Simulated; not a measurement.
# Notes on KAs

```xyz
2
Lattice="0.0000 3.0638 3.0638 3.0638 0.0000 3.0638 3.0638 3.0638 0.0000" Properties=species:S:1:pos:R:3 pbc="T T T"
K     0.0000    0.0000    0.0000
As    3.0638    3.0638    3.0638
```

The numbers come from plane-wave PAW DFT: PBE, no spin polarisation, 420 eV, 10×10×10 Γ-centred k points, gaussian occupations (width 0.0297 eV). Nothing was relaxed.

- Charges: Bader charges in e: K +0.65, As -0.65. In the mean K gives up most and As takes most.
- Formation energy: 0.70 eV an atom against the elements' usual phases (free molecules for gases, crystals otherwise, with no correction for O₂ or N₂), so at this geometry it isn't bound against them. Relaxing would lower it.
- Contacts: K–As at 3.06 Å: least valence density 0.12 e/Å³ and ELF 0.09 there. Both are smooth PAW fields, read partly inside the augmentation spheres.
- Forces: The forces vanish by the symmetry of the sites.
- Electronic structure: It is a metal, with about 5 states/eV a cell as the mean within 0.25 eV of the Fermi level, mostly As p (96 %).

Origin: a known structure type with other elements, at an estimated volume, so it need not be a known compound. Caveats: many states at the Fermi level without spin polarisation, so a magnetic state may lie lower; the Fermi level lies in a narrow band between gaps, which spin or distortion may split.

Run time: the run behind this (2 atoms in its input) took 8.8 s on one thread (processor not recorded). The program was a development build.
